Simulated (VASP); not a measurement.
# CdS: convergence, equation of state

CdS, F-43m (no. 216), 2 atoms in the cell. RevPBE; PAW potentials Cd, S (PBE set). VASP 6.6.1.

Wanted: equilibrium volume within 0.2 %; bulk modulus within 1 %.

What the run is for: equation of state.

Caution: some rows' minima lie outside the volumes run, so their values are extrapolated.

The series start from Plane-wave cutoff (eV): 360; k-point mesh: 7 × 7 × 7; Volumes: 5 from 0.92 to 1.08; Precision mode (PREC): Accurate; Electronic threshold (eV): 1e-6; Aspherical gradient terms in the spheres (LASPH): yes; Start of each volume: each volume from scratch. Each series keeps the choices made before it, and each single choice may use up half of a tolerance. Times cover all steps of a run.

## Plane-wave cutoff (eV)

| Plane-wave cutoff (eV) | Equilibrium volume (Å³/atom) | Bulk modulus (GPa) | Time (s) |
|---|---|---|---|
| 220 | no result | no result | 16 |
| 280 | 26.99 | 47.24 | 22 |
| 320 | 26.97 | 48.42 | 24 |
| 360 | 26.96 | 48.39 | 33 |
| 410 | 26.95 | 48.95 | 33 |
| 480 | 26.95 | 48.61 | 40 |
| 580 | 26.95 | 48.64 | 50 |
| 720 (reference) | 26.95 | 48.56 | 72 |

Chosen: 480, the loosest value from which every tighter one stays within half of the tolerance.

## k-point mesh

| k-point mesh | Equilibrium volume (Å³/atom) | Bulk modulus (GPa) | Time (s) |
|---|---|---|---|
| 2 × 2 × 2 | 28.58 | 41.63 | 15 |
| 3 × 3 × 3 | 27.26 | 47.95 | 16 |
| 4 × 4 × 4 | 27.01 | 48.66 | 22 |
| 5 × 5 × 5 | 26.96 | 48.52 | 24 |
| 7 × 7 × 7 | 26.95 | 48.61 | 40 |
| 8 × 8 × 8 | 26.95 | 48.55 | 53 |
| 10 × 10 × 10 (reference) | 26.95 | 48.51 | 76 |

Chosen: 5 × 5 × 5.

## Volumes

| Volumes | Equilibrium volume (Å³/atom) | Bulk modulus (GPa) | Time (s) |
|---|---|---|---|
| 5 from 0.88 to 1.12 | 26.96 | 48.56 | 24 |
| 5 from 0.92 to 1.08 | 26.96 | 48.52 | 24 |
| 7 from 0.91 to 1.09 (reference) | 26.96 | 48.5 | 35 |

Chosen: 5 from 0.88 to 1.12.

## Precision mode (PREC)

| Precision mode (PREC) | Equilibrium volume (Å³/atom) | Bulk modulus (GPa) | Time (s) |
|---|---|---|---|
| SingleN | 26.99 | 48.52 | 15 |
| Normal | 26.96 | 48.67 | 17 |
| Accurate (reference) | 26.96 | 48.56 | 24 |

Chosen: Normal.

## Electronic threshold (eV)

| Electronic threshold (eV) | Equilibrium volume (Å³/atom) | Bulk modulus (GPa) | Time (s) |
|---|---|---|---|
| 0.001 | 26.96 | 48.69 | 11 |
| 0.0001 | 26.96 | 48.67 | 14 |
| 1e-5 | 26.96 | 48.67 | 18 |
| 1e-6 | 26.96 | 48.67 | 17 |
| 1e-7 (reference) | 26.96 | 48.67 | 20 |

Chosen: 0.001.

## Aspherical gradient terms in the spheres (LASPH)

| Aspherical gradient terms in the spheres (LASPH) | Equilibrium volume (Å³/atom) | Bulk modulus (GPa) | Time (s) |
|---|---|---|---|
| no | 26.96 | 48.69 | 10 |
| yes (reference) | 26.96 | 48.69 | 11 |

Chosen: no.

## Start of each volume

| Start of each volume | Equilibrium volume (Å³/atom) | Bulk modulus (GPa) | Time (s) |
|---|---|---|---|
| each volume from scratch | 26.96 | 48.69 | 10 |
| orbitals of the volume before (WAVECAR) | 26.96 | 48.58 | 8.1 |

Chosen: orbitals of the volume before (WAVECAR); it saves 2.0 s of 10.

## All choices together

| Input | Equilibrium volume (Å³/atom) | Bulk modulus (GPa) | Time (s) |
|---|---|---|---|
| the program's defaults (naive) | 26.95 | 59.26 | 5.2 |
| chosen settings | 26.96 | 48.58 | 8.1 |
| reference settings throughout | 26.95 | 48.52 | 242 |

The tolerance is met.

## The input

INCAR:
```
ALGO = Normal
EDIFF = 0.001
EFERMI = MIDGAP
ENCUT = 480
GGA = RE
GGA_COMPAT = F
ISIF = 2
ISMEAR = 0
LASPH = F
LCHARG = F
LREAL = F
LWAVE = T
NELM = 120
NSW = 0
PREC = Normal
SIGMA = 0.03
```

KPOINTS:
```
Automatic mesh
0
Gamma
  5 5 5
  0 0 0
```

POSCAR.step1:
```
CdS
1.0
    0.0000000000      2.7948352026      2.7948352026
    2.7948352026      0.0000000000      2.7948352026
    2.7948352026      2.7948352026      0.0000000000
Cd S
1 1
Direct
    0.0000000000      0.0000000000      0.0000000000
    0.7500000000      0.7500000000      0.7500000000
```

POSCAR.step2:
```
CdS
1.0
    0.0000000000      2.8569628861      2.8569628861
    2.8569628861      0.0000000000      2.8569628861
    2.8569628861      2.8569628861      0.0000000000
Cd S
1 1
Direct
    0.0000000000      0.0000000000      0.0000000000
    0.7500000000      0.7500000000      0.7500000000
```

POSCAR.step3:
```
CdS
1.0
    0.0000000000      2.9165000000      2.9165000000
    2.9165000000      0.0000000000      2.9165000000
    2.9165000000      2.9165000000      0.0000000000
Cd S
1 1
Direct
    0.0000000000      0.0000000000      0.0000000000
    0.7500000000      0.7500000000      0.7500000000
```

POSCAR.step4:
```
CdS
1.0
    0.0000000000      2.9737007966      2.9737007966
    2.9737007966      0.0000000000      2.9737007966
    2.9737007966      2.9737007966      0.0000000000
Cd S
1 1
Direct
    0.0000000000      0.0000000000      0.0000000000
    0.7500000000      0.7500000000      0.7500000000
```

POSCAR.step5:
```
CdS
1.0
    0.0000000000      3.0287818096      3.0287818096
    3.0287818096      0.0000000000      3.0287818096
    3.0287818096      3.0287818096      0.0000000000
Cd S
1 1
Direct
    0.0000000000      0.0000000000      0.0000000000
    0.7500000000      0.7500000000      0.7500000000
```

Commands (each step's output is kept before the next begins):
```
cat potpaw_PBE.64/Cd/POTCAR potpaw_PBE.64/S/POTCAR > POTCAR
cp POSCAR.step1 POSCAR
mpirun -np 1 vasp_std > vasp.out
cp POSCAR.step2 POSCAR
mpirun -np 1 vasp_std > vasp.out
cp POSCAR.step3 POSCAR
mpirun -np 1 vasp_std > vasp.out
cp POSCAR.step4 POSCAR
mpirun -np 1 vasp_std > vasp.out
cp POSCAR.step5 POSCAR
mpirun -np 1 vasp_std > vasp.out
```

The chosen input took VASP 6.6.1 8.1 s on 1 core (AMD EPYC 9R45 (Zen 5)), a shared host.

## An input that fails: cutoff far too low, on coarse grids (PREC = Low)

It runs to its end, but against the unchanged starting input it is off by 5.5 % in the equilibrium volume, 694 % in the bulk modulus.

Changes against the starting input:
```
(all steps)
- PREC = Accurate
- NELM = 120
- ENCUT = 360
+ PREC = Low
+ NELM = 73
+ ENCUT = 160
```
